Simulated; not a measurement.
A plane-wave DFT run (scalar-relativistic PAW potentials unless the input names others): input and command.

```yaml
crystal:
  lattice:
    - [3.8823200253, 2.882e-07, 0.0]
    - [-1.9411602622, 3.3621876234, 0.0]
    - [0.0, 0.0, 9.5096949628]
  atoms:
    - { symbol: Ba, position: [0.0, 0.0, 0.0] }
    - { symbol: O, position: [0.6666666667, 0.3333333333, 0.1666666667] }
    - { symbol: Ba, position: [0.3333333333, 0.6666666667, 0.3333333333] }
    - { symbol: O, position: [0.0, 0.0, 0.5] }
    - { symbol: Ba, position: [0.6666666667, 0.3333333333, 0.6666666667] }
    - { symbol: O, position: [0.3333333333, 0.6666666667, 0.8333333333] }
basis:
  ecutwfc: 420
  ecutrho_ratio: 1
kpoints:
  mp_grid: { grid: [9, 9, 4] }
hamiltonian:
  xc: pbesol
scf:
  occupations: { method: gaussian, width: 0.02 }
  max_iter: 100
output:
  forces: true
  eigenvalues: true
  stress: true
```

```bash
dft run input.yaml --threads 1 --pin off --max-ram 2560MiB --backend cpu --events-out ev --progress --plain --runs-dir out
```

Abridged log:
```
Pseudopotentials: kind: paw
Pseudopotential: Ba, paw, valence charge 10, recommended cutoff 420 eV (normal)
Pseudopotential: O, paw, valence charge 6, recommended cutoff 420 eV (normal)
Functional definition: PBEsol
Crystal: 6 atoms, lattice volume = 124.131 Å³
Basis set: ecut = 420 eV, 2515 PW (Γ), exchange–correlation on 40×40×96 points (8 copies of the dense FFT grid, shifted against one another)
Bands: 30, of which v1, the nominal top of the filled ones, is band 24 counted from 1 (23 counted from 0)
Symmetry: 36 space group operations
Space group: Fm-3m (ITA 225), of the structure as read, at distance tolerance 5.0e-5 Å
k-points: 43 of 324
Initial density: superposition of atomic densities (neutral atoms: chi_scale 0, normalization atom), corrected by the library's trained network
Initial wavefunctions: pseudopotential atomic-orbital guess
Functional: x = pbesol(κ = 0.804, μ = 0.12345679), c = pbesol(β = 0.046)
SCF iter   1: F=—  HF=-19279.034617 eV  |F-HF|=—  |Δ(HF+E_count)|=         —  Δρ=8.92e-3  dr2=9.84e-2  ethr=1.77e-3  ⟨swp⟩=8.7  Hψ=6948  notcnv=0
SCF iter   2: F=—  HF=-19279.020250 eV  |F-HF|=—  |Δ(HF+E_count)|=   1.44e-2  Δρ=4.31e-3  dr2=1.50e-2  ethr=2.05e-4  ⟨swp⟩=2.8  Hψ=2498  notcnv=0  defer=66
SCF iter   3: F=—  HF=-19279.017508 eV  |F-HF|=—  |Δ(HF+E_count)|=   2.74e-3  Δρ=1.01e-3  dr2=6.30e-4  ethr=3.13e-5  ⟨swp⟩=2.1  Hψ=2236  notcnv=0  defer=69
SCF iter   4: F=—  HF=-19279.018017 eV  |F-HF|=—  |Δ(HF+E_count)|=   5.09e-4  Δρ=1.33e-4  dr2=1.26e-5  ethr=1.31e-6  ⟨swp⟩=2.0  Hψ=2276  notcnv=0  defer=69
SCF iter   5: F=—  HF=-19279.019641 eV  |F-HF|=—  |Δ(HF+E_count)|=   1.62e-3  Δρ=7.91e-5  dr2=8.76e-6  ethr=2.63e-8  ⟨swp⟩=2.0  Hψ=2443  notcnv=0  defer=69
SCF iter   6: F=—  HF=-19279.019641 eV  |F-HF|=—  |Δ(HF+E_count)|=   1.77e-7  Δρ=1.73e-5  dr2=2.11e-7  ethr=1.82e-8  ⟨swp⟩=2.1  Hψ=2124  notcnv=0  defer=69
SCF iter   7: F=-19279.019641 eV  HF=-19279.019641 eV  |F-HF|=1.42e-8  |Δ(HF+E_count)|=   1.48e-7  Δρ=9.04e-6  dr2=8.06e-8  ethr=2.08e-10  ⟨swp⟩=9.8  Hψ=5458  notcnv=0
SCF 1 converged in 7 iterations: F = -19279.019641 eV  dr2 = 8.06e-8
SCF converged after 7 iterations
Free energy (F): -19279.019641 eV
Harris-Foulkes:  -19279.019641 eV  (|F-HF|=1.42e-8)
Internal energy: -19279.019641 eV  (E = F + TS)
E sigma→0 (E₀):  -19279.019641 eV
Fermi energy:    9.773565 eV
--- Forces (eV/Å), atoms counted from 1 ---
  atom   1  Ba     0.00000000     0.00000000     0.00000000
  atom   2  O      0.00000000     0.00000000     0.00000000
  atom   3  Ba     0.00000000     0.00000000     0.00000000
  atom   4  O      0.00000000     0.00000000     0.00000000
  atom   5  Ba     0.00000000     0.00000000     0.00000000
  atom   6  O      0.00000000     0.00000000     0.00000000
--- Stress (GPa, compression-positive) ---
        0.113673       0.000000       0.000000
        0.000000       0.113673       0.000000
        0.000000       0.000000       0.116574
  P = ⅓ Tr σ = 0.1146 GPa (1.146 kbar)
```

Q: What should be changed?

A: The fault is a density cutoff too low for products of the waves, which reach up to 4 times the waves' cutoff (basis.ecutrho_ratio: not typed → 1, the first being the value of the sound run). Setting it back cures it. The log, from which this was withheld above, says: «Warning: basis.ecutrho_ratio = 1 (ecutrho = 420 eV) is below the records' recommended 1680 eV» «settings of this run that can trade accuracy for cost: basis.ecutrho_ratio < 4. Do not mix this run's numbers with those of runs without the same settings; the input reference describes each key» The run converged all the same, with an energy at zero smearing 126 meV/atom below the reference's, pressure 0.11 GPa, largest force 0.000 eV/Å, gap on the mesh 1.99 eV, so convergence alone doesn't show that an input is right. A reference run on usual settings, whose relaxation ended at this geometry, converged, and the end of its own relaxation has pressure -0.03 GPa, largest force 0.000 eV/Å, gap on the mesh 1.93 eV.

It took 13 s on 1 thread of Intel(R) Xeon(R) Platinum 8259CL CPU @ 2.50GHz (Skylake/Cascade Lake), with other jobs on the host, peak memory 0.53 GiB.